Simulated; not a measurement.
Computed with DFT PBE, scalar-relativistic, plane waves, PAW. All cells share a 420 eV cutoff and Γ-centred k meshes spaced about 0.3 Å⁻¹ or finer (0.25 for metals, 2π included). No spin polarisation.

Relaxed structures of Ga2PdS2, with energies over the first row. Coordination counts S atoms around Ga and Pd (those within 1.25 times the shortest such distance or 1.15 times the sum of covalent radii, 1.27 where that leaves under three; the shortest distance is added where it exceeds 1.18 times the sum of covalent radii; a slash parts the counts of unlike sites).

```
#    form                       sites  V (Å³/atom)  coordination  ΔE (meV/atom)
1      Cm  Ga 2a, 2a; Pd 2a; S 2a, 2a         19.8  Ga 2/3, Pd 3              0
2    Pmmn      Ga 4e; Pd 2a; S 2b, 2a         21.5    Ga 2, Pd 3            115
3  P4/mbm          Ga 4h; Pd 2a; S 4g         19.2    Ga 2, Pd 4            161
4    Amm2      Ga 4d; Pd 2a; S 2b, 2a         21.5    Ga 4, Pd 3            182
```

A further structure, relaxed alike:

```cif
data_structure
_symmetry_space_group_name_H-M 'P-3m1'
_symmetry_Int_Tables_number 164
_cell_length_a 3.5100
_cell_length_b 3.5100
_cell_length_c 9.8803
_cell_angle_alpha 90.000
_cell_angle_beta 90.000
_cell_angle_gamma 120.000
_cell_volume 105.42
loop_
_atom_site_label
_atom_site_type_symbol
_atom_site_symmetry_multiplicity
_atom_site_Wyckoff_symbol
_atom_site_fract_x
_atom_site_fract_y
_atom_site_fract_z
_atom_site_occupancy
Ga1 Ga 2 d 0.33333 0.66667 0.82407 1
Pd1 Pd 1 a 0.00000 0.00000 0.00000 1
S1 S 2 c 0.00000 0.00000 0.70054 1
```

Task: Place it among the others.

Result: It is the lowest, 111 meV/atom below row 1, with space group P-3m1 (No. 164) and 21.1 Å³/atom. Counting S atoms around Ga and Pd, this cell has Ga 3, Pd 2 from 3.0 Å and row 1 has Ga 2/3, Pd 3. Around Ga lie 3 S at 2.37 Å and 3 Pd at 2.67 Å; around Pd lie 6 Ga at 2.67 Å, 2 S at 2.96 Å and 6 Pd at 3.51 Å; S has 3 Ga at 2.37 Å and 1 Pd at 2.96 Å.

The k mesh leaves some 4 meV/atom of noise in the energy of each metallic cell. No dispersion correction is applied, so the spacing and binding between layers, chains or molecules are poorly described (P-3m1), and this can change margins and order among such cells. Trial moments fell under 0.15 μB along the way in P-3m1, Cm, P4/mbm and Amm2; another start might hold them. The further cell has imaginary phonons (to 52i cm⁻¹), so it is a saddle point at this level. A kick in its own cell came back all the same. Other cells relaxed within their symmetry can be saddle points. Some types were kept out of the candidates beforehand, so the set may lack a known form.

Wall times, where recorded: PBE single point (8 runs, 5 to 10 atoms), 21 s to 2.7 min each on one thread; PBE cell relaxation (5 runs, 5 to 10 atoms), 2.4 to 17 min each on one thread; PBE phonon run, 9 min on 3 threads. They ran on Arm Neoverse N1. Launch command of the longest: `dft run input.yaml --threads 1 --pin off --max-ram 2560MiB --backend cpu --events-out ev --progress --plain --runs-dir out`. The times give a sense of scale, and aren't a controlled comparison. The hosts were shared with other jobs. The program was a development build.
